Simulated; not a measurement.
Crystal: VSe.

```xyz
4
Lattice="3.3195 3.3195 0.0000 -3.3195 3.3195 0.0000 0.0000 0.0000 3.3195" Properties=species:S:1:pos:R:3 pbc="T T T"
V     0.0000    0.0000    0.0000
V     0.0000    3.3195    0.0000
Se    1.6598    1.6598    1.6598
Se   -1.6598    1.6598    1.6598
```

The cell comes from a database or a generator and needn't be the stable form of this composition.

The cell isn't the ideal one: another cell of the same crystal, with 4 atoms.

Base run:

```yaml
Program: an electronic-structure code
Functional: PBE
Potentials_or_basis: built-in PAW
Cutoff: 420 eV
Density_cutoff: 1680 eV
k_mesh: 4 × 4 × 6
Occupations: gaussian, width 0.05 eV
Spin: collinear spin, ferrimagnetic start
Starting_moments: "[2.0, -1.0, 0.0, 0.0] μB"
Hubbard_terms: V d U = 2 eV
```

Its results: band gap on the k mesh none (metal or under the smearing width); pressure -2.8 GPa; net moment 0.18 μB per cell; site moments V +2.77, -2.65; Se +0.02, -0.01 μB.

Question: The run is repeated on the same cell with these changes: spin from collinear spin, ferrimagnetic start to collinear spin, antiferromagnetic start; moments at the start from [2.0, -1.0, 0.0, 0.0] to [2.0, -2.0, 0.0, 0.0]. What comes out?

Answer: Band gap on the k mesh none (metal or under the smearing width); pressure -1.9 GPa; net moment 0.00 μB per cell; site moments V +2.69, -2.69; Se +0.02, -0.02 μB.

Caveats: the magnetic or orbital state may not be the lowest.

Not every run made on this cell is shown here.

Time and hardware: of two timed runs behind this (PBE+U single point; inputs of 4 atoms), the shorter took 1.8 min of wall time and the longer 2.9 min, on 2 threads of Intel Xeon at 2.7 GHz. Launch command: `dft run input.yaml --threads 2 --pin off --max-ram 5632MiB --backend cpu --events-out ev --progress --plain --runs-dir out`. The hosts were shared, and the program was a development build.
